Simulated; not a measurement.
rocksalt-structured ThS

The computed numbers are results of PBE, scalar-relativistic (no spin polarisation) in a plane-wave PAW code at 420 eV, Γ-centred 10×10×10 mesh, 0.05 eV Gaussian smearing. The datasets are the program's generated set soft_2.

```xyz
2
Lattice="0.0000 2.8574 2.8574 2.8574 0.0000 2.8574 2.8574 2.8574 0.0000" Properties=species:S:1:pos:R:3 pbc="T T T"
Th    2.8574    2.8574    2.8574
S     0.0000    0.0000    0.0000
```

The start was a prototype's sites filled with these elements; the Crystallography Open Database holds the compound in this structure.

Q: Which orbitals carry the states at the Fermi level, and how many states are there?

A: Within 0.1 eV of it: Th 6d 56 %, Th 5f 40 % (shares among the projected shells). The density of states at the Fermi level is about 1.3 states/eV per cell, averaged over 0.3 eV.

Density of states (tetrahedra, averaged over 0.4 eV; states/eV per cell of 2 atoms; energy in eV from the Fermi level; projections on Löwdin-orthogonalised atomic orbitals, summed over sites):

| E | total | Th 5f | Th 6d | S 3p | Th 7s | Th 6p |
| --- | --- | --- | --- | --- | --- | --- |
| -5.65 | 1.9 | 0.1 | 0.4 | 1.2 | 0.1 | 0.0 |
| -5.25 | 2.6 | 0.1 | 0.7 | 1.8 | 0.1 | 0.1 |
| -4.85 | 2.5 | 0.1 | 0.5 | 1.7 | 0.0 | 0.1 |
| -4.45 | 3.7 | 0.2 | 0.6 | 2.6 | 0.0 | 0.2 |
| -4.05 | 1.5 | 0.1 | 0.2 | 1.1 | 0.0 | 0.1 |
| -3.65 | 0.0 | 0.0 | 0.0 | 0.0 | 0.0 | 0.0 |
| -3.25 | 0.0 | 0.0 | 0.0 | 0.0 | 0.0 | 0.0 |
| -2.85 | 0.0 | 0.0 | 0.0 | 0.0 | 0.0 | 0.0 |
| -2.45 | 0.2 | 0.0 | 0.2 | 0.0 | 0.0 | 0.0 |
| -2.05 | 0.4 | 0.0 | 0.3 | 0.0 | 0.0 | 0.0 |
| -1.65 | 0.6 | 0.1 | 0.4 | 0.0 | 0.0 | 0.0 |
| -1.25 | 0.8 | 0.2 | 0.6 | 0.0 | 0.0 | 0.0 |
| -0.85 | 1.2 | 0.3 | 0.7 | 0.1 | 0.0 | 0.0 |
| -0.45 | 1.1 | 0.3 | 0.6 | 0.0 | 0.0 | 0.0 |
| -0.05 | 1.2 | 0.4 | 0.6 | 0.0 | 0.0 | 0.0 |
| 0.35 | 1.5 | 0.7 | 0.7 | 0.0 | 0.0 | 0.0 |
| 0.75 | 2.7 | 1.6 | 0.8 | 0.0 | 0.0 | 0.0 |
| 1.15 | 5.2 | 3.7 | 0.9 | 0.0 | 0.1 | 0.0 |
| 1.55 | 6.4 | 5.4 | 0.7 | 0.1 | 0.1 | 0.0 |
| 1.95 | 5.3 | 4.8 | 0.3 | 0.0 | 0.0 | 0.0 |
| 2.35 | 8.7 | 8.0 | 0.5 | 0.1 | 0.1 | 0.0 |
| 2.75 | 2.2 | 1.4 | 0.6 | 0.1 | 0.1 | 0.0 |
| 3.15 | 6.2 | 3.3 | 2.1 | 0.5 | 0.1 | 0.0 |

A formal count (Th⁴⁺, S²⁻) leaves 2 electrons a formula unit beyond the anions' closed shells. They go into the bands above the anion p states, which fits the metal found.

For elements this heavy, spin–orbit coupling would shift levels and gaps; it isn't included here.

Run time: the PBE single point behind this (2 atoms in its input) took 14 s (wall time) on 2 threads (processor not recorded). The program was a development build.
